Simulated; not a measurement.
## Two states of LiVO₂

```yaml
crystal:
  lattice:
    - [4.91819, 0.00000, 0.00000]
    - [-0.95207, 5.17538, 0.00000]
    - [0.00000, 0.00000, 10.71164]
  atoms:
    - { symbol: V, position: [0.64665, 0.45738, 0.04985] }
    - { symbol: O, position: [0.03557, 0.69105, 0.07374] }
    - { symbol: O, position: [0.32543, 0.25452, 0.00543] }
    - { symbol: Li, position: [0.42006, 0.95337, 0.12024] }
```

Single point with r2SCAN, with U_eff = 3.93 eV on V d (atomic projectors). Cutoff 500 eV, PAW datasets, 4×4×1 (shifted by 0.5, 0, 0 steps) k mesh, fermi-dirac filling (width 0.1 eV).

State A: V1 up, O2 down, O3 down (collinear spin). State B: V1 up, O2 up (collinear spin).

Problem. Which state is lower, and how do they differ?

Solution. State A is lower by 75.8 meV an atom at zero smearing; in free energy at this smearing B lies +73.9 meV an atom from A.

```csv
state,free energy (meV/atom),largest moment in a small sphere (μB),net moment (μB/cell),gap on mesh (eV),pressure (GPa),largest force (eV/Å)
A,0.0,1.77,2.00,0.85,-2.4,2.01
B,73.9,1.79,3.96,0.63,-1.9,2.34
```

Origin: a slab in vacuum, so it need not be a known compound. Caveats: the exchange-correlation potential is rough where the density is thin; an odd or shifted mesh can miss the band edges, so this level's true gap may be smaller; atoms or cell far from equilibrium; stress is the mean over slab and vacuum.

Of two timed runs behind this (inputs of 4 atoms), the shorter took 74 s of wall time and the longer 83 s, on one thread (processor not recorded). The program was a development build.
